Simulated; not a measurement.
**CsI (CsCl type): gap against strain (uniaxial along z, other directions held)**

CsI (CsCl type), relaxed with r2SCAN, then strained (uniaxial along z, other directions held; changes of length per length, axes as in the cell below) with the atoms relaxed again within the symmetry that is left. The symmetry is Pm-3m (No. 221, cubic); a = 4.608 Å in the conventional setting, 48.93 Å³ an atom. Cs has 8 I at 3.99 Å; I has 8 Cs at 3.99 Å. The values are computed, spin-unpolarised, and not measurements.

```
Cs I
1.0
     4.60814    0.00000    0.00000
     0.00000    4.60814    0.00000
     0.00000    0.00000    4.60814
Cs I
1 1
Direct
  0.00000 0.00000 0.00000
  0.50000 0.50000 0.50000
```

Gaps are the least over each mesh (PBE 6×6×6, r2SCAN 6×6×6, HSE06 4×4×4 when unstrained) and the special points, which keep their unstrained names; stress is the change from the unstrained cell, compression positive.

```tsv
strain (%)	gap, PBE (eV)	gap, r2SCAN (eV)	gap, HSE06 (eV)	edges, HSE06	stress along the strain, r2SCAN (GPa)	energy rise, r2SCAN (meV/atom)
-4.54	3.755	4.370	4.744	M → Γ	+1.24	8.5
-3.87	3.772	4.419	4.763	M → Γ	+1.04	6.2
-3.21	3.785	4.457	4.777	M → Γ	+0.84	4.2
-0.85	3.804	4.519	4.797	M → Γ	+0.21	0.3
0.0	3.802	4.517	4.794	M → Γ	0.00	0.0
```

No spin-orbit coupling is included; it can move band edges with weight on the heavy atoms by tenths of an eV.

The meshes of the hybrids are coarse, so their gaps aren't converged to the digits shown.

Run times: 17 timed runs behind this (inputs of 2 atoms) took 1.8 s to 2.8 min of wall time each (median 6.7 s), on 2 to 4 threads of Arm Neoverse V1 (where recorded). Of these: PBE band structure, 2 s on 2 threads; PBE relaxation, 4.2 s on 2 threads; r2SCAN single point (5 runs), 3.3 to 11 s each on 2 to 4 threads; HSE06 single point (5 runs), 30 s to 2.8 min each on 2 to 4 threads. This isn't a like-for-like benchmark. Some hosts were shared, and the program was a development build.
